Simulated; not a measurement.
# Structures of HgSb3: which is lowest?

Plane-wave DFT with scalar-relativistic PAW potentials, cutoff 420 eV, Γ-centred meshes chosen by cell and gap, Gaussian smearing with energies taken to zero width. Every cell was relaxed (cell and atoms) in a run of its own, within the symmetry of its start. Functional: PBE.

Relaxed structures (starts from databases or built by putting these elements on another compound's sites):
A. P6/mmm, 4 atoms in the computed cell, a = 5.475 Å, c = 5.583 Å; sites (symmetry × multiplicity) Hg 6/mmm × 1, Sb -6m2 × 2 + 6/mmm × 1; start: built
B. Fm-3m, 4 atoms in the computed cell, a = 7.558 Å; sites (symmetry × multiplicity) Hg m-3m × 4, Sb -43m × 8 + m-3m × 4; start: built
C. Pm-3m, 4 atoms in the computed cell, a = 4.782 Å; sites (symmetry × multiplicity) Hg m-3m × 1, Sb 4/mm.m × 3; start: built

**Question.** Rank them by energy. Could pressure change the order?

**Answer.**
| structure | group | E − E(lowest) (meV/atom) | V (Å³/atom) | gap on mesh (eV) |
| --- | --- | --- | --- | --- |
| B | Fm-3m | 0.0 | 26.98 | 0.00 |
| C | Pm-3m | 37 | 27.35 | 0.00 |
| A | P6/mmm | 477 | 36.23 | 0.00 |

B is lowest, 37 meV/atom under C. The lowest is also the densest of these, so pressure wouldn't bring one of the others in at first order. Other structures may lie lower than all of these, and vibrations aren't counted.

Spin-orbit coupling is left out, which matters for the bands of heavy elements.

Time and hardware: 3 timed runs behind this (PBE cell relaxation; inputs of 4 atoms) took 51 s to 15 min of wall time each, on one thread of Arm Neoverse V1. Launch command: `dft run input.yaml --threads 1 --pin off --max-ram 2560MiB --backend cpu --events-out ev --progress --plain --runs-dir out`. The hosts were shared, so the times are rough. The program was a development build.
